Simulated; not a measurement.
What settings do to one calculation: (10−10) superlattice of 6 and 6 atomic planes of wurtzite SiC and AlN, in-plane a of AlN and c/a of SiC, 24 atoms

unnamed code (PAW, plane waves), atoms fixed. The base input:

```yaml
crystal:
  lattice:
    - [0.000000, 0.000000, 5.109596]
    - [3.113816, 0.000000, 0.000000]
    - [0.000000, 16.008005, 0.000000]
  atoms:
    - { symbol: Si, position: [0.999007, 0.989677, 0.110040] }
    - { symbol: Si, position: [0.990898, 0.491104, 0.275922] }
    - { symbol: Si, position: [0.003523, 0.999728, 0.438727] }
    - { symbol: Si, position: [0.503624, 0.493638, 0.054709] }
    - { symbol: Si, position: [0.504437, 0.993731, 0.219070] }
    - { symbol: Si, position: [0.494546, 0.498388, 0.383557] }
    - { symbol: Al, position: [0.003509, 0.493682, 0.605220] }
    - { symbol: Al, position: [0.001237, 0.995208, 0.775555] }
    - { symbol: Al, position: [0.006129, 0.514777, 0.940438] }
    - { symbol: Al, position: [0.505462, 0.995906, 0.550824] }
    - { symbol: Al, position: [0.494889, 0.505911, 0.718047] }
    - { symbol: Al, position: [0.501292, 0.000320, 0.888724] }
    - { symbol: C, position: [0.382549, 0.008684, 0.108830] }
    - { symbol: C, position: [0.375553, 0.495994, 0.274858] }
    - { symbol: C, position: [0.374611, 0.995738, 0.440417] }
    - { symbol: C, position: [0.878733, 0.499525, 0.054989] }
    - { symbol: C, position: [0.884390, 0.000532, 0.219796] }
    - { symbol: C, position: [0.872004, 0.504848, 0.385138] }
    - { symbol: N, position: [0.375841, 0.501941, 0.605950] }
    - { symbol: N, position: [0.372874, 0.993463, 0.774783] }
    - { symbol: N, position: [0.374745, 0.499481, 0.942009] }
    - { symbol: N, position: [0.876969, 0.985972, 0.550513] }
    - { symbol: N, position: [0.874541, 0.504063, 0.719158] }
    - { symbol: N, position: [0.879039, 0.999544, 0.888272] }
kpoints:
  mp_grid: { grid: [3, 4, 1] }
hamiltonian:
  xc: pbesol
scf:
  occupations: { method: fermi_dirac, width: 0.01 }
output:
  forces: true
  eigenvalues: true
  stress: true
  populations: true
```

Command:

```sh
dft run in.yaml --threads 8 --pin off --max-ram 13300MiB --runs-dir r --events-out ev --progress --plain
```

It converged in 7 iterations and 2.2 s of wall time on 8 threads of a Platinum 8259CL processor, on a host shared with other runs; peak host memory 0.91 GiB; largest force component 1.81 eV/Å, pressure -3.43 GPa. The cutoff was the default, 420 eV. The base isn't a converged reference: it has few k points, and its atoms are unrelaxed. Each run below changes the keys shown and caps the iterations.

```tsv
run	changed	ending	iterations	free energy less the base (meV per atom)	rms change of forces (eV/Å)	change of pressure (GPa)	wall time (s, shared host)
1	xc pbe, max_iter 60	converged	7	other zero	0.018	3.36	2.2 CPU
2	mixing algorithm broyden, max_iter 100	converged	8	0.0	0.000	0.00	1.8 CPU
3	ecutrho_ratio 8, occupations cold, max_iter 60	converged	7	0.0	0.000	0.00	1.9 CPU
4	max_iter 6, dr2_threshold 0.001, dispersion d4	converged	5	other zero	0.008	-2.40	2.1 CPU
5	max_iter 2	not converged	–	–	–	–	–
6	mixing beta 0.01, max_iter 2	not converged	–	–	–	–	–
7	dispersion d3bjatm, max_iter 100	converged	7	other zero	0.003	-2.98	1.9 CPU
8	dispersion d4, max_iter 100, total_charge -1	converged	9	other zero	0.249	-4.64	2.2 CPU
9	max_iter 9, n_extra_bands 4	converged	8	0.0	0.000	0.00	1.6 CPU
10	width 0.001 eV, n_extra_bands 1, max_iter 50	converged	8	0.0	0.000	0.00	1.5 CPU
```

«Other zero»: another functional, charge or dispersion term moves the zero of energy, so the difference says nothing of accuracy.

Question: Which changes leave the result alone, and which of the same physical model moves the forces most?

Answer: The forces move by under 0.002 eV/Å in runs 2, 3, 9, 10. Among the runs with the same functional, charge and dispersion term, none moves them by over 0.01 eV/Å.

Question: Why did some runs give no result?

Answer: - run 5: did not converge after 2 iterations: dr2 = 5.56e-2 (threshold 1.00e-7), under the density mixer `msr1`, which `scf.mixing.algorithm: auto` chose by the deck's other keys (type `scf.mixing.algorithm: msr1` to keep it);
- run 6: did not converge after 2 iterations: dr2 = 2.72e-1 (threshold 1.00e-7), under the density mixer `msr1`, which `scf.mixing.algorithm: auto` chose by the deck's other keys (type `scf.mixing.algorithm: msr1` to keep it);

Hardware used for the timed runs behind this: 8 threads of Intel Xeon Platinum 8259CL. The machines were shared, and the program was a development build.
